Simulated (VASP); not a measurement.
# BeTe: phonon-limited transport, 4 variants

BeTe, F-43m (no. 216), 2 atoms in the cell. PBE, Boltzmann transport, phonon-limited lifetimes; PAW potentials Te, Be (PBE set).

| Variation | Electron mobility at 300 K (cm^2/(V s)) | Hole mobility at 300 K (cm^2/(V s)) | Electrons less holes for that mobility (10^18 cm^-3) | Holes less electrons for that mobility (10^18 cm^-3) | Seebeck coefficient under electron doping at 300 K (uV/K) | Time (s) |
|---|---|---|---|---|---|---|
| six relaxation-time approximations in one run (SERTA shown) | 351 | 166 | 0.10 | 0.10 | -631 | 397 |
| pseudo matrix elements (VDQ) | 351 | 166 | 0.10 | 0.10 | -631 | 324 |
| tetrahedra beside two broadenings (tetrahedra shown) | 351 | 166 | 0.10 | 0.10 | -631 | 2022 |
| range of doping | 346 | 163 | 1.00 | 1.00 | -434 | 1147 |

Limits: Points of the mesh where the interpolated phonons come out imaginary (near Gamma, with a small supercell) are skipped; the supercell of the potential isn't shown to be converged; the force constants come from a small supercell; runs without spin-orbit coupling miss its shifts and splittings of the bands, which are large with heavy elements; the relaxation made the cell 7 % larger than the one given; convergence in the dense mesh isn't shown: a finer one can change the values by tens of percent, and electrons in a sharp valley severalfold.

## Input of the first row

INCAR.step1:
```
SYSTEM = BeTe
PREC     = Accurate       ! precision mode
ENCUT    = 330            ! plane-wave cutoff, eV
EDIFF    = 1E-8           ! SCF threshold, eV
LREAL    = .FALSE.        ! projectors in reciprocal space
LASPH    = .TRUE.         ! aspherical terms in the spheres
LWAVE    = .FALSE.        ! write WAVECAR
LCHARG   = .FALSE.        ! write CHGCAR
ALGO     = Normal         ! electronic algorithm
NELM     = 100            ! most SCF steps
ISMEAR   = 0              ! smearing method
SIGMA    = 0.01           ! smearing width, eV
EFERMI   = MIDGAP       
GGA      = PE             ! functional
IBRION   = 2              ! ionic algorithm
ISIF     = 3              ! what is computed and relaxed
NSW      = 60             ! ionic steps
EDIFFG   = -0.001         ! ionic threshold
```

INCAR.step2, as INCAR.step1 but for:
```
- IBRION = 2
- ISIF = 3
- NSW = 60
- EDIFFG = -0.001
+ LEPSILON = .TRUE.
```

INCAR.step3:
```
SYSTEM = BeTe
PREC     = Accurate       ! precision mode
ENCUT    = 330            ! plane-wave cutoff, eV
EDIFF    = 1E-6           ! SCF threshold, eV
LREAL    = .FALSE.        ! projectors in reciprocal space
LASPH    = .TRUE.         ! aspherical terms in the spheres
LWAVE    = .FALSE.        ! write WAVECAR
LCHARG   = .FALSE.        ! write CHGCAR
ALGO     = Normal         ! electronic algorithm
NELM     = 100            ! most SCF steps
ISMEAR   = 0              ! smearing method
SIGMA    = 0.01           ! smearing width, eV
EFERMI   = MIDGAP       
GGA      = PE             ! functional
IBRION   = 6              ! ionic algorithm
NFREE    = 2            
POTIM    = 0.015          ! step
NSW      = 1              ! ionic steps
ELPH_POT_GENERATE= .TRUE.       
ELPH_POT_LATTICE= 0.0000000000 2.8342265536 2.8342265536 2.8342265536 0.0000000000 2.8342265536 2.8342265536 2.8342265536 0.0000000000
PHON_DIELECTRIC= 7.44631 0.00000 0.00000 0.00000 7.44631 0.00000 0.00000 0.00000 7.44631
PHON_BORN_CHARGES= -1.35875 0.00000 0.00000 0.00000 -1.35875 0.00000 0.00000 0.00000 -1.35875 1.35875 0.00000 0.00000 0.00000 1.35875 0.00000 0.00000 0.00000 1.35875
KPAR     = 2             
```

INCAR.step4:
```
SYSTEM = BeTe
PREC     = Accurate       ! precision mode
ENCUT    = 330            ! plane-wave cutoff, eV
EDIFF    = 1E-8           ! SCF threshold, eV
LREAL    = .FALSE.        ! projectors in reciprocal space
LASPH    = .TRUE.         ! aspherical terms in the spheres
LWAVE    = .FALSE.        ! write WAVECAR
LCHARG   = .FALSE.        ! write CHGCAR
ALGO     = Normal         ! electronic algorithm
NELM     = 100            ! most SCF steps
ISMEAR   = 0              ! smearing method
SIGMA    = 0.01           ! smearing width, eV
EFERMI   = MIDGAP       
GGA      = PE             ! functional
ELPH_MODE= TRANSPORT    
ELPH_IGNORE_IMAG_PHONONS= .TRUE.       
ELPH_SCATTERING_APPROX= SERTA MRTA_LAMBDA MRTA_TAU ERTA_LAMBDA ERTA_TAU CRTA
ELPH_ISMEAR= -24          
KPAR     = 8            
ELPH_SELFEN_CARRIER_DEN= -1e17 1e17   
ELPH_SELFEN_TEMPS= 200 300 400  
TRANSPORT_NEDOS= 501          
ELPH_FERMI_NEDOS= 2001          
```

KPOINTS.step1:
```
k-points
0
Gamma
  9 9 9
```

KPOINTS.step2:
```
k-points
0
Gamma
  10 10 10
```

KPOINTS.step3:
```
Automatic mesh
0
Gamma
  2 2 2
  0 0 0
```

KPOINTS.step4:
```
k-points
0
Gamma
  6 6 6
```

KPOINTS_ELPH:
```
Automatic mesh
0
Gamma
  31 31 31
  0 0 0
```

POSCAR.step1:
```
BeTe
1.0
    0.0000000000      2.7700000000      2.7700000000
    2.7700000000      0.0000000000      2.7700000000
    2.7700000000      2.7700000000      0.0000000000
Te Be
1 1
Direct
    0.7500000000      0.7500000000      0.7500000000
    0.0000000000      0.0000000000      0.0000000000
```

POSCAR.step2:
```
Te Be
 1.0000000000000000
    -0.0000000000000000    2.8342265535705633    2.8342265535705633
     2.8342265535705633   -0.0000000000000000    2.8342265535705633
     2.8342265535705633    2.8342265535705633    0.0000000000000000
 Te  Be
   1   1
Direct
  0.7500000000000003  0.7500000000000003  0.7499999999999998
  0.0000000000000000  0.0000000000000000 -0.0000000000000000
```

POSCAR.step3:
```
Te Be
 1.0000000000000000
     0.0000000000000000    5.6684531071411266    5.6684531071411266
     5.6684531071411266    0.0000000000000000    5.6684531071411266
     5.6684531071411266    5.6684531071411266    0.0000000000000000
 Te  Be
   8   8
Direct
  0.3750000000000003  0.3750000000000003  0.3749999999999997
  0.3749999999999999  0.3749999999999999  0.8750000000000001
  0.3750000000000002  0.8750000000000000  0.3749999999999999
  0.3750000000000007  0.8750000000000006  0.8749999999999994
  0.8750000000000000  0.3750000000000002  0.3749999999999999
  0.8750000000000006  0.3750000000000007  0.8749999999999994
  0.8750000000000000  0.8750000000000000  0.3749999999999998
  0.8750000000000002  0.8750000000000002  0.8749999999999997
  0.0000000000000000  0.0000000000000000 -0.0000000000000000
  0.0000000000000001  0.0000000000000001  0.4999999999999999
  0.0000000000000001  0.4999999999999999 -0.0000000000000001
  0.0000000000000001  0.4999999999999999  0.4999999999999999
  0.4999999999999999  0.0000000000000000 -0.0000000000000000
  0.4999999999999999  0.0000000000000001  0.4999999999999999
  0.4999999999999999  0.4999999999999999 -0.0000000000000002
  0.4999999999999999  0.4999999999999999  0.4999999999999997
```

Commands (each step's output is kept before the next begins):
```
cat potpaw_PBE.64/Te/POTCAR potpaw_PBE.64/Be/POTCAR > POTCAR
cp INCAR.step1 INCAR
cp KPOINTS.step1 KPOINTS
cp POSCAR.step1 POSCAR
mpirun -np 8 vasp_std > vasp.out
cp CONTCAR POSCAR
cp INCAR.step2 INCAR
cp KPOINTS.step2 KPOINTS
cp POSCAR.step2 POSCAR
mpirun -np 8 vasp_std > vasp.out
cp INCAR.step3 INCAR
cp KPOINTS.step3 KPOINTS
cp POSCAR.step3 POSCAR
mpirun -np 8 vasp_std > vasp.out
cp CONTCAR_ELPH POSCAR
cp INCAR.step4 INCAR
cp KPOINTS.step4 KPOINTS
mpirun -np 8 vasp_std > vasp.out
```

Changes of the last row against the first:
```
(step 4)
- ELPH_SCATTERING_APPROX = SERTA MRTA_LAMBDA MRTA_TAU ERTA_LAMBDA ERTA_TAU CRTA
- ELPH_SELFEN_CARRIER_DEN = -1e17 1e17
- ELPH_SELFEN_TEMPS = 200 300 400
+ ELPH_SCATTERING_APPROX = SERTA
+ ELPH_SELFEN_CARRIER_DEN = -1e20 -1e19 -1e18 -1e16 1e16 1e18 1e19 1e20
+ ELPH_SELFEN_TEMPS = 300 500
```

VASP 6.6.1 took 397 s on 8 cores (Intel Xeon Platinum 8559C (Emerald Rapids)), a shared host.
